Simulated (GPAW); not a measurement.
Wanted: an ASE script for a GPAW 26.7.0 run.

```yaml
Task: single point
Functional: r2SCAN
Potentials_or_basis: GPAW PAW data sets (gpaw-data 1.2.1)
Cutoff: 800 eV
Basis: pw
k_mesh: 7 × 7 × 7
Occupations: gaussian, width 0.05 eV
Spin: collinear spin, ferromagnetic start
Starting_moments: "[4.0, 0.0] μB"
Hubbard_terms: Ho f U = 6 eV
Maxiter: 150
```

The structure of HoN lies in POSCAR:

```
HoN
1.0
    0.0000000000      2.4350020900      2.4350020900
    2.4350020900      0.0000000000      2.4350020900
    2.4350020900      2.4350020900      0.0000000000
Ho N
1 1
Direct
    0.5000000000      0.5000000000      0.5000000000
    0.0000000000      0.0000000000      0.0000000000
```

The cell comes from a database or a generator and needn't be the stable form of this composition.

The input as run:

run.py

```python
from ase.dft.bandgap import bandgap
from ase.io import read, write
from ase.units import GPa
from gpaw import GPAW, PW

atoms = read('POSCAR')
atoms.set_initial_magnetic_moments([4.0, 0.0])

calc = GPAW(mode=PW(800),
            xc='MGGA_X_R2SCAN+MGGA_C_R2SCAN',
            kpts={'size': (7, 7, 7), 'gamma': True},
            occupations={'name': 'methfessel-paxton', 'order': 0, 'width': 0.05},
            setups={'Ho': ':f,6.0'},
            nbands=27,
            convergence={'density': 1e-05, 'energy': 1e-05},
            maxiter=150,
            txt='gpaw.txt')
atoms.calc = calc
energy = atoms.get_potential_energy()
forces = atoms.get_forces()
stress = atoms.get_stress()
calc.write('gs.gpw')
write('result.traj', atoms)
print(f'Energy: {energy:.6f} eV')
print('Forces (eV/A):')
print(forces.round(4))
print('Stress (GPa):', (stress / GPa).round(3))
print('Moments:', calc.get_magnetic_moments().round(3))
print('Fermi level:', round(calc.get_fermi_level(), 4), 'eV')
print(f'Gap: {bandgap(calc)[0]:.4f} eV, direct: {bandgap(calc, direct=True)[0]:.4f} eV')
```

Potentials or basis: GPAW PAW data sets (gpaw-data 1.2.1), pw.

Launch:

```console
$ OMP_NUM_THREADS=1 python run.py
```

Results of the run:

```json
{
 "Pressure": "0.3 GPa",
 "Band gap on the k mesh": "none (metal or under the smearing width)",
 "Net moment": "3.98 μB per cell",
 "Site moments": "Ho +3.88; N +0.03 μB"
}
```

Caveat: one-centre terms of the f shell are cut off; the magnetic or orbital state may not be the lowest; the PAW data sets were made with another functional, which shifts forces and pressure a little; spin-orbit coupling is left out, which moves the levels of the heavy elements.

Run time: 3.1 min on 1 thread of Intel(R) Xeon(R) Platinum 8259CL CPU @ 2.50GHz (Skylake/Cascade Lake), with other jobs on the host, peak memory 0.99 GiB.
